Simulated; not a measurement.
Crystal: Lu2Se3.

```
Lu Se
1.0
     4.05058    0.00000    0.00000
    -2.02529    3.50791    0.00000
     0.00000    0.00000   10.60520
Lu Se
2 3
Direct
  0.66667 0.33333 0.17519
  0.33333 0.66667 0.82481
  0.66667 0.33333 0.69599
  0.33333 0.66667 0.30401
  0.00000 0.00000 0.00000
```

The cell was built by a generator and needn't be a form met in nature.

Base run:

- Program: an electronic-structure code
- Functional: RPBE
- Potentials or basis: built-in PAW
- Cutoff: 420 eV
- Density cutoff: 1680 eV
- k mesh: 6 × 6 × 3
- Occupations: fermi-dirac, width 0.05 eV
- Spin: no spin polarisation

Its results: band gap on the k mesh 2.02 eV, indirect (least direct gap 2.66 eV); pressure 1.8 GPa; largest force 0.164 eV/Å.

Q: After a change of settings the same cell gave: band gap on the k mesh 1.80 eV, indirect (least direct gap 2.37 eV); pressure -4.3 GPa; largest force 0.499 eV/Å. Which change was it?
A. functional from RPBE to r2SCAN; cutoff from 420 eV to 500 eV; density cutoff from 1680 eV to 2000 eV
B. functional from RPBE to LDA; spin from no spin polarisation to spin-orbit coupling, no magnetisation; potential files from those of the base run to others of the same set
C. functional from RPBE to LDA
D. functional from RPBE to revPBE

A: C.

LDA binds more tightly than RPBE, so the same cell stands under less pressure.

Caveats: spin-orbit coupling is left out, which moves the levels of the heavy elements; the PAW data sets come from PBE, with cores solved anew for the run's functional, which leaves a small shift of forces and pressure; the potentials were made for another functional, which shifts forces and pressure (some runs); this functional lacks dispersion, which binds the layers, so the pressure and a relaxed spacing across them are unreliable (some runs).

Not every run made on this cell is shown here.

Run times: 7 timed runs behind this (inputs of 5 atoms) took 23 s to 2.5 min of wall time each (median 34 s), on 2 threads of Arm Neoverse N1 or Intel Xeon Platinum 8488C (Sapphire Rapids). Among them: LDA band structure, 23 s; revPBE band structure, 32 s; RPBE band structure, 33 s; r2SCAN band structure, 56 s; LDA band structure with spin-orbit coupling, 2.5 min. Each time covers all that its run computed. The hosts were shared, so the times are rough. The program was a development build.
